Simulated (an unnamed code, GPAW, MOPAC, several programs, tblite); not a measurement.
Many methods on one cell: CdBrI (Janus 1T monolayer)

CdBrI (Janus 1T monolayer), relaxed with r2SCAN in the unnamed code, was computed with several methods. In-plane lattice: a = 4.164 Å, b = 4.164 Å, γ = 120.0°; thickness between the outer nuclei 3.26 Å. Around Cd lie 3 Br at 2.83 Å and 3 I at 2.98 Å; around Br lie 3 Cd at 2.83 Å; around I lie 3 Cd at 2.98 Å. These are computed values for a spin-unpolarised cell that may be hypothetical; none is a measurement.

```
CELL_PARAMETERS angstrom
4.16432 0.00000 0.00000
-2.08216 3.60641 0.00000
0.00000 0.00000 30.30531
ATOMIC_POSITIONS crystal
Cd 0.00000 0.00000 0.29981
Br 0.33333 0.66667 0.34935
I 0.66667 0.33333 0.24177
```
Periodic in the plane only; c spans the vacuum.

Gaps and times are for a single point on this cell. Times are rough, from shared hosts (Arm Neoverse V1), and each method has its own mesh and cell size. PM6 (MOPAC), PM7 (MOPAC), GFN1-xTB (tblite), GFN2-xTB (tblite) treat a cluster of cells at its zone centre, which samples few k points: where these miss a band edge, the gap comes out too large for that reason alone. Gaps from k meshes are read at a limited set of points (mesh, symmetry points, PBE's band edges), so each method's own least gap may be somewhat smaller. xTB and the PM methods were fitted mostly to molecules, and can miss a solid's gap by electronvolts. Minimal bases can be far off for gaps. GLLB-SC's gap includes the derivative discontinuity. d marks a direct gap, i an indirect one (no mark: not told apart), a dash a value that wasn't computed or didn't pass its checks.

```json
{"method": "PM6 (MOPAC)", "kind": "semi-empirical", "gap (eV)": "4.74", "atoms computed": "27"}
{"method": "GFN1-xTB (tblite)", "kind": "tight binding", "gap (eV)": "3.51", "atoms computed": "27"}
{"method": "GFN2-xTB (tblite)", "kind": "tight binding", "gap (eV)": "4.42", "atoms computed": "27"}
{"method": "PM7 (MOPAC)", "kind": "semi-empirical", "gap (eV)": "6.78", "atoms computed": "27"}
{"method": "light PBE (260 eV and a coarse mesh)", "kind": "light plane-wave", "gap (eV)": "2.61 d", "atoms computed": "3", "processor time": "5.8 s"}
{"method": "PBE/single zeta (GPAW)", "kind": "small basis", "gap (eV)": "2.81 d", "atoms computed": "3"}
{"method": "PBE", "kind": "semilocal", "gap (eV)": "2.60 d", "atoms computed": "3", "processor time": "31 s"}
{"method": "r2SCAN", "kind": "semilocal", "gap (eV)": "3.14 i", "atoms computed": "3", "processor time": "75 s"}
{"method": "GLLB-SC (GPAW)", "kind": "model potential", "gap (eV)": "4.09", "atoms computed": "3"}
```

Against r2SCAN (3.14 eV) and with closed or daggered gaps left aside, the nearest gap at the points sampled is that of PBE/single zeta (GPAW) (-0.33 eV) and the farthest that of PM7 (MOPAC) (+3.64 eV). r2SCAN is only a yardstick of convenience: semilocal gaps usually lie below measured ones, which GLLB-SC and hybrids aim to mend.

No spin-orbit coupling is included; it can move band edges with weight on the heavy atoms by tenths of an eV.
